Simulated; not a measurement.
# Charge transition levels of Cl started on an O site in α-quartz SiO2

Supercell of 72 atoms (a = 9.902 Å, b = 9.902 Å, c = 10.886 Å, α = 90.00°, β = 90.00°, γ = 120.00°), the single k point (¼, ¼, ¼) without its symmetry partners, the program with PAW and plane waves, without spin–orbit coupling. Each charge state was relaxed with PBEsol; other functionals are single points on PBEsol atoms; where several starts ran, each row takes the lowest. The valence top and gap of the host come from its small cell on a dense mesh, with the band extrema sought between the mesh points, lined up by the mean potential. Energies hold the monopole and alignment terms (assumed dielectric constant 4.5) and put the Fermi level at the host's valence top.

PBEsol (host gap 5.72 eV):

| charge | energy less that of q = +2 (eV) | moment (μB) | nearest atoms to the placed atom or the middle of the vacant sites (Å) |
| --- | --- | --- | --- |
| +2* | 0.000 | 1.0 | Si 2.15, Si 2.18, O 2.77, O 2.85 |
| +1 | -1.033 | 0 (no spin) | Si 2.15, Si 2.18, O 2.76, O 2.84 |
| 0 | 3.605 | 1.0 | Si 2.05, Si 2.68, O 2.79, O 2.87 |
| −1 | 7.761 | 0 (no spin) | Si 2.02, O 2.87, Si 2.87, O 2.89 |

(1) Where do the PBEsol transition levels lie? A level (q/q′) is [E(q′) − E(q)]/(q − q′).

r²SCAN (host gap 6.49 eV):

| charge | energy less that of q = +2 (eV) | moment (μB) | nearest atoms to the placed atom or the middle of the vacant sites (Å) |
| --- | --- | --- | --- |
| +2* | 0.000 | 1.0 | Si 2.15, Si 2.18, O 2.77, O 2.85 |
| +1 | -1.025 | 0 (no spin) | Si 2.15, Si 2.18, O 2.76, O 2.84 |
| 0 | 3.957 | 1.0 | Si 2.05, Si 2.68, O 2.79, O 2.87 |
| −1 | 8.795 | 0 (no spin) | Si 2.02, O 2.87, Si 2.87, O 2.89 |

(2) Where do the r²SCAN transition levels lie? A level (q/q′) is [E(q′) − E(q)]/(q − q′).

HSE06 (host gap 7.67 eV):

| charge | energy less that of q = +1 (eV) | moment (μB) | nearest atoms to the placed atom or the middle of the vacant sites (Å) |
| --- | --- | --- | --- |
| +1 | 0.000 | 0 (no spin) | Si 2.15, Si 2.18, O 2.76, O 2.84 |
| 0 | 5.926 | 1.0 | Si 2.05, Si 2.68, O 2.79, O 2.87 |
| −1 | 11.552 | 0 (no spin) | Si 2.02, O 2.87, Si 2.87, O 2.89 |

(3) Where do the HSE06 transition levels lie? A level (q/q′) is [E(q′) − E(q)]/(q − q′).

(4) By HSE06 the formation energies against the elements at the valence top are 0.44 eV (q = +1), 6.36 eV (q = 0), 11.99 eV (q = −1). Which of these states is stable with the Fermi level 3.83 eV above the valence top?

* the charge sits partly or wholly in a band of the host, so this cell can't place a level with this state, and a match or miss with it says little.

A level within a few tenths of an eV of an edge may be shallow, or near the edge only because that functional's gap is too small. A cell of this size at one k point can't place a shallow carrier.

Semilocal functionals tend to spread a hole or an electron that a hybrid traps, and a hybrid on PBEsol atoms lacks the distortion that traps it.

Each state relaxed from few starts and may have missed a lower structure; the structure can change with the charge, also beyond the atoms listed.

The alignment term reaches 0.31 eV here, and the levels are uncertain by a good part of that.

By PBEsol the host's top filled band at this k point lies 0.05 eV below the valence top and its lowest empty band 0.81 eV above the conduction edge. By r²SCAN the host's top filled band at this k point lies 0.05 eV below the valence top and its lowest empty band 0.82 eV above the conduction edge. A charge in those bands shifts the levels by as much, and the point-charge term doesn't apply to it.

A level outside the gap means that one of its two charge states isn't stable for a Fermi level in the gap, in this cell.

Answers

(1) Among the charges computed, from the valence top: (+2/+1) at -1.03 eV (with a starred state), below the gap; (+1/−1) at 4.40 eV. The state 0 is never the lowest among those computed.

(2) Among the charges computed, from the valence top: (+2/+1) at -1.02 eV (with a starred state), below the gap; (+1/−1) at 4.91 eV. The state 0 is never the lowest among those computed.

(3) Among the charges computed, from the valence top: (+1/−1) at 5.78 eV. The state 0 is never the lowest among those computed.

(4) E(q) + q·E_F gives 4.27 eV (q = +1), 6.36 eV (q = 0), 8.16 eV (q = −1), so q = +1 (charges beyond the list could lie lower).

Chlorine on the oxygen site acts as a deep donor and acceptor, with the +1 and −1 states meeting high in the gap for all three functionals. Chlorine has one valence electron more than oxygen, so Cl⁺ can bridge two silicon atoms much as oxygen does, though the Si distances of 2.15 and 2.18 Å point to stretched, weak bonds. Added electrons break this bridge: one Si–Cl contact shortens to 2.02 Å in the −1 state, while the other opens to 2.87 Å. This suggests an ordinary Si–Cl bond facing a silicon dangling orbital, singly occupied in the neutral state and holding a lone pair in the negative one.

The relaxation gained on filling that orbital probably outweighs the pairing repulsion, which would explain the negative-U order. By r²SCAN, however, the neutral state misses stability so narrowly that the order isn't secure. Even if it is never the ground state, the neutral centre could still appear as a paramagnetic intermediate after capture of a single carrier; its lifetime would depend on barriers not computed here.

Wall-clock times, where recorded: PBEsol single point (5 runs, 2 to 72 atoms), 2.1 to 27 s each on 7 to 8 threads, plus one NVIDIA GB300 GPU for 3 of the runs; r2SCAN single point (9 runs, 2 to 72 atoms), 2.2 to 43 s each on 2 to 8 threads, plus one NVIDIA GB300 or H100 GPU for 6 of the runs; HSE06 single point (8 runs, 2 to 72 atoms), 2.8 s to 23 min each on 2 to 8 threads, plus one NVIDIA GB300 or H100 GPU for 5 of the runs; PBEsol relaxation (4 runs, 72 atoms), 15 s to 1.7 min each on one NVIDIA H100 GPU, with 4 threads. They ran on 2 to 8 threads of AMD EPYC 7R13 or Arm Neoverse V2 (where recorded), plus one NVIDIA GB300 or H100 GPU for 18 of the runs. The times give a sense of scale, and aren't a controlled comparison. Some machines were shared, and the program was a development build.
